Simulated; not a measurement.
Computed with DFT PBE, scalar-relativistic, plane waves, PAW. All cells share a 420 eV cutoff and Γ-centred k meshes spaced at most about 0.3 Å⁻¹ (about 0.25 or finer for metals, 2π included). No spin polarisation.

These are static total energies at zero pressure.

Compare these two cells of Ge3F2, each relaxed at this level.

1. Space group R-3m (No. 166), trigonal, a = 3.890 Å, c = 23.842 Å. Ge on a site of symmetry -3m is surrounded by 6 F at 2.37 Å; around Ge on a site of symmetry 3m lie 3 Ge at 2.37 Å; F is surrounded by 3 Ge at 2.37 Å and 3 F at 2.72 Å.

2. Space group P-3m1 (No. 164), trigonal, a = 3.302 Å, c = 12.227 Å. Ge on a site of symmetry 3m is surrounded by 3 Ge at 2.83 Å and 6 Ge at 3.30 Å; Ge on a site of symmetry -3m has 6 F at 2.25 Å; around F lie 3 Ge at 2.25 Å.

Question: Which form is favoured at zero pressure, and by what margin per atom?

Answer: Cell 1 is lower, by 31 meV/atom. Cell 1 has space group R-3m (No. 166), 20.8 Å³/atom and a gap of 0.04 eV on its mesh; cell 2 has space group P-3m1 (No. 164), 23.1 Å³/atom and no gap. Counting F atoms around Ge (those within 1.25 times the shortest such distance or 1.15 times the sum of covalent radii; the shortest distance is added where it is long for a bond; a slash parts the counts of unlike sites), cell 1 has Ge 6 from 2.4 Å/3+4 from 3.6 Å and cell 2 has Ge 3 from 4.3 Å/6 from 2.2 Å. Cell 1 holds Ge–Ge nets (shortest 2.37 Å); in cell 2 the shortest Ge–Ge distance is 2.83 Å, near bonding range too. Both come from invented guesses.

No dispersion correction is applied, so the spacing and binding between layers, chains or molecules are poorly described (R-3m, P-3m1), and this can change margins and order among such cells. Cells relaxed within their symmetry can be saddle points.

The R-3m form is favoured, probably because its germanium nets keep short, directional covalent bonds. At 2.83 Å, the closest Ge–Ge contacts in the P-3m1 form are well beyond a normal single bond, which suggests weaker, more delocalised bonding and fits the absence of a gap. The preference comes despite longer Ge–F contacts in R-3m, 2.37 against 2.25 Å, so better Ge–Ge bonding apparently outweighs a looser fluoride layer.

Both fluoride environments are unusual for divalent germanium, whose lone pair normally drives it off centre towards a few short Ge–F bonds. The -3m site forbids this displacement, so lower-symmetry distortions could plausibly stabilise either form and alter the margin. The 0.04 eV gap doesn't establish R-3m as a semiconductor: a germanene-like net would have π-type states close to the Fermi level. Nor does the ordering of these two cells show that Ge3F2 would resist separation into germanium and germanium difluoride.
